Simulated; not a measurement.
Theory: DFT PBE, scalar-relativistic, plane waves, PAW. Settings: cutoff 420 eV, Γ-centred meshes spaced at most about 0.3 Å⁻¹ (2π included), Gaussian smearing. No spin polarisation.

Formation energies are uncorrected and refer to the elements' standard structures at the same level (O₂ as a molecule). The references include grey tin.

Temperature and zero-point effects are left out. Only the structures computed here compete, so a lower one can exist. Weakly bound directions are ill-defined at this level, which has no dispersion term. Kohn–Sham gaps at this level usually fall short of measured ones.

A search for Sn₂GeO₃ gave 15 distinct relaxed structures. Coordination counts O atoms around Ge and Sn (those within 1.25 times the shortest such distance or 1.15 times the sum of covalent radii; a plus sign parts nearer from farther groups; a slash parts the counts of unlike sites). Cells relaxed within their symmetry can be saddle points.

**Question.** What is the best candidate for Sn₂GeO₃?

**Answer.** The one with space group Pmn2_1 (No. 31), reached from: a relaxed cell, shaken at random and relaxed again. It has a = 3.495 Å, b = 14.874 Å, c = 4.191 Å, 18.2 Å³/atom, a gap of 0.95 eV on the mesh. Sn on its first site is surrounded by 4 O at 2.20–2.32 Å; around Sn on its second site lie 4 O at 2.20–2.32 Å; around Ge lie 1 O at 1.90 Å and 2 O at 2.07 Å; O on its first site is surrounded by 4 Sn at 2.20–2.32 Å and 4 O at 2.75 Å; 2 more sites not described. Its energy over the elements is −1.189 eV/atom. Whether it is stable depends on the other phases of the system, which aren't compared here. An observed structure of this formula, if there is one, may be missing.

```xyz
12
Lattice="3.4953 0.0000 0.0000 0.0000 14.8742 0.0000 0.0000 0.0000 4.1914" Properties=species:S:1:pos:R:3 pbc="T T T"
Sn    1.7476    1.4394    0.0289
Sn    0.0000    3.7608    2.1285
Sn    0.0000   13.4348    2.1246
Sn    1.7476   11.1135    0.0329
Ge    1.7476    6.4290    3.8870
Ge    0.0000    8.4452    1.7913
O     1.7476    2.4286    2.1243
O     0.0000    2.7698    0.0269
O     1.7476    7.4505    2.2827
O     0.0000    7.4238    0.1870
O     0.0000   12.4456    0.0286
O     1.7476   12.1044    2.1226
```

**Question.** How much higher is the P4mm structure with 17.6 Å³/atom and coordination Sn 4, Ge 4 (reached from: Ge/Sn ordered on a cell of SnO)?

**Answer.** 12 meV/atom. Its gap on the mesh is 0.85 eV.

**Question.** How much higher is the P2_1/m structure with 18.3 Å³/atom and coordination Sn 3+1/4, Ge 3 (reached from: a relaxed cell, shaken at random and relaxed again)?

**Answer.** 8 meV/atom. Its gap on the mesh is 0.94 eV.
